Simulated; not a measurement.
Theory: DFT PBE, scalar-relativistic, plane waves, PAW. Settings: cutoff 420 eV, Γ-centred meshes spaced at most about 0.3 Å⁻¹, and about 0.25 Å⁻¹ or finer for metals (2π included), Gaussian smearing. No spin polarisation.

Each guess is relaxed in cell and atoms at zero pressure, on a coarse mesh first where it starts far from rest and then on a converged one. The steps can't lower the symmetry of the start, but it can rise. Energies are static (0 K, no zero-point motion).

Two unrelaxed guesses for Al2GaP3:

A.

```yaml
crystal:
  lattice:
    - [6.44566, 0.00000, 0.00000]
    - [-3.22283, 5.58211, 0.00000]
    - [0.00000, 0.00000, 6.10824]
  atoms:
    - { symbol: Al, position: [0.00000, 0.00000, 0.00007] }
    - { symbol: Al, position: [0.66667, 0.66667, 0.50007] }
    - { symbol: Al, position: [0.33333, 0.00000, 0.50007] }
    - { symbol: Al, position: [0.00000, 0.33333, 0.50007] }
    - { symbol: Ga, position: [0.33333, 0.66667, 0.00007] }
    - { symbol: Ga, position: [0.66667, 0.33333, 0.00007] }
    - { symbol: P, position: [0.33333, 0.66667, 0.37493] }
    - { symbol: P, position: [0.00000, 0.00000, 0.37493] }
    - { symbol: P, position: [0.66667, 0.33333, 0.37493] }
    - { symbol: P, position: [0.66667, 0.66667, 0.87493] }
    - { symbol: P, position: [0.33333, 0.00000, 0.87493] }
    - { symbol: P, position: [0.00000, 0.33333, 0.87493] }
```

B.

```yaml
crystal:
  lattice:
    - [4.01991, 0.00000, 0.00000]
    - [-2.00996, 3.48134, 0.00000]
    - [0.00000, 0.00000, 7.51282]
  atoms:
    - { symbol: Al, position: [0.66667, 0.33333, 0.24807] }
    - { symbol: Al, position: [0.66667, 0.33333, 0.75193] }
    - { symbol: Ga, position: [0.00000, 0.00000, 0.00000] }
    - { symbol: P, position: [0.00000, 0.00000, 0.50000] }
    - { symbol: P, position: [0.33333, 0.66667, 0.00000] }
    - { symbol: P, position: [0.33333, 0.66667, 0.50000] }
```

Problem. Do they relax into the same structure? If not, which is lower?

Solution. No. A ends lower, by 0.86 eV/atom. A: P31m at 18.3 Å³/atom → P31m at 20.9 Å³/atom; B: P-6m2 at 17.5 Å³/atom → P-6m2 at 17.3 Å³/atom. Counting P atoms around Al and Ga (those within 1.25 times the shortest such distance or 1.15 times the sum of covalent radii, 1.27 where that leaves under three; the shortest distance is added where it exceeds 1.18 times the sum of covalent radii), the end of A has Al 4, Ga 4 and the end of B has Al 9 from 2.8 Å, Ga 3. The end of B holds P–P nets (shortest 2.39 Å); in the end of A the shortest P–P distance is 3.88 Å. End of A. Conventional cell: a = 6.731 Å, c = 6.389 Å. Al on a site of symmetry 3m has 4 P at 2.38–2.39 Å; Ga has 4 P at 2.39–2.40 Å; P on a site of symmetry 3 has 3 Al at 2.38 Å and 1 Ga at 2.40 Å; 3 more sites not described. End of B. Conventional cell: a = 4.142 Å, c = 6.970 Å. Around Al lie 6 P at 2.85 Å, 3 P at 3.08 Å, 3 Ga at 3.08 Å and 1 Al at 3.10 Å; Ga has 3 P at 2.39 Å and 6 Al at 3.08 Å; around P on its first site lie 3 P at 2.39 Å and 6 Al at 2.85 Å; 2 more sites not described.

Cells without such a test can be saddle points. Shaken at random and relaxed again, the end of A came back. Neither end is the lowest form computed: that has Al and Ga ordered on zinc blende sites, space group P3m1 (No. 156) and lies 6 meV/atom below the better end. Some types were kept out of the candidates beforehand, so the set may lack a known form.
